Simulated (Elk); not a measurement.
Eigenvalues along a path: Cr (bcc type)

```
cell (Å)
  -1.4561 1.4561 1.4561
  1.4561 -1.4561 1.4561
  1.4561 1.4561 -1.4561
atom  nuclear charge  fractional position
  1  24.00  0.0000 0.0000 0.0000
```

The cell is held at a set volume and isn't relaxed, so it needn't be at zero pressure.

All numbers are PBE results (scalar-relativistic) from Elk 11.2.3 (with local patches), with a Γ-centred 18×18×18 k mesh, Fermi–Dirac smearing of 0.054 eV, R·Kmax = 7.5, lmax = 8, sphere radii Cr 2.26 bohr, no spin polarisation. Methods: all-electron APW+lo with Dirac cores.

Spin polarisation is left out, though a magnetic state may lie lower. Elk's basis wasn't converged run by run.

Path points, in fractions of the reciprocal vectors: Γ (0.000, 0.000, 0.000), H (0.500, -0.500, 0.500), N (0.000, 0.000, 0.500), P (0.250, 0.250, 0.250). The distance column jumps between branches of the path. Levels in eV from the Fermi level; bands 5 to 10, counted from the lowest band of the run. The gap is zero.

```
# k(1/Å) point b5 b6 b7 b8 b9 b10
0.000 Γ -7.67 -0.84 -0.84 -0.84 1.05 1.05
0.216 - -7.46 -0.85 -0.85 -0.77 0.92 1.11
0.432 - -6.86 -0.85 -0.85 -0.57 0.52 1.26
0.647 - -5.95 -0.81 -0.81 -0.25 -0.09 1.47
0.863 - -4.87 -0.83 -0.67 -0.67 0.15 1.76
1.079 - -3.88 -1.62 -0.38 -0.38 0.62 2.28
1.294 - -3.32 -2.38 0.08 0.08 1.10 3.30
1.510 - -3.30 -3.03 0.69 0.69 1.57 4.94
1.726 - -3.57 -3.53 1.38 1.38 1.93 6.99
1.942 - -3.84 -3.83 1.99 1.99 2.17 9.03
2.157 H -3.94 -3.94 2.25 2.25 2.25 10.06
2.375 - -3.84 -3.83 1.89 1.97 2.27 9.57
2.593 - -3.56 -3.50 1.03 1.29 2.31 8.41
2.811 - -3.28 -2.95 0.03 0.57 2.38 7.00
3.029 - -3.29 -2.19 -0.90 0.27 2.46 5.50
3.247 - -3.63 -1.64 -1.25 0.49 2.53 3.99
3.465 - -4.00 -2.10 -0.14 0.88 2.53 2.58
3.683 N -4.14 -2.26 0.91 1.06 1.37 2.60
3.901 - -4.16 -2.19 0.32 1.06 1.34 2.38
4.119 - -4.35 -2.01 -0.64 0.95 1.27 1.81
4.337 - -4.98 -1.74 -1.13 0.81 1.07 1.19
4.555 - -5.95 -1.42 -1.09 0.33 0.73 1.13
4.773 - -6.85 -1.12 -0.92 -0.29 0.80 1.09
4.991 - -7.46 -0.92 -0.85 -0.70 0.97 1.06
5.209 Γ -7.67 -0.84 -0.84 -0.84 1.05 1.05
5.428 - -7.45 -0.89 -0.89 -0.67 1.02 1.02
5.648 - -6.84 -1.09 -1.09 -0.18 0.96 0.96
5.868 - -5.90 -1.41 -1.41 0.61 0.96 0.96
6.088 - -4.75 -1.79 -1.79 1.03 1.03 1.66
6.308 - -3.58 -2.10 -2.10 1.15 1.15 2.96
6.528 - -2.61 -2.30 -2.30 1.27 1.27 4.49
6.747 - -2.34 -2.34 -2.08 1.38 1.38 6.34
6.967 - -2.26 -2.26 -2.06 1.43 1.43 8.52
7.077 P -2.19 -2.19 -2.19 1.43 1.43 9.63
7.187 - -2.35 -2.11 -2.11 1.43 1.43 9.15
7.407 - -2.67 -1.97 -1.97 1.36 1.36 8.42
7.627 - -2.74 -1.95 -1.95 1.30 1.30 8.07
7.846 - -2.42 -2.15 -2.15 1.30 1.30 8.10
8.066 - -2.55 -2.55 -1.68 1.44 1.44 8.41
8.286 - -3.06 -3.06 -0.59 1.68 1.68 8.89
8.506 - -3.52 -3.52 0.68 1.95 1.95 9.42
8.726 - -3.83 -3.83 1.78 2.17 2.17 9.88
8.945 H -3.94 -3.94 2.25 2.25 2.25 10.06
10.814 P -2.19 -2.19 -2.19 1.43 1.43 9.63
10.922 - -2.29 -2.24 -2.03 1.42 1.43 8.76
11.138 - -2.65 -2.40 -1.58 1.33 1.41 7.05
11.353 - -3.25 -2.39 -0.93 1.22 1.40 5.44
11.569 - -3.79 -2.32 -0.11 1.13 1.38 3.98
11.785 - -4.10 -2.27 0.72 1.06 1.37 2.82
11.893 N -4.14 -2.26 0.91 1.06 1.37 2.60
```

The Elk run behind this took 19 s (wall time) on one thread of Arm Neoverse V1. Command: `OMP_NUM_THREADS=1 elk`. The host was shared with other jobs, which can slow a run.
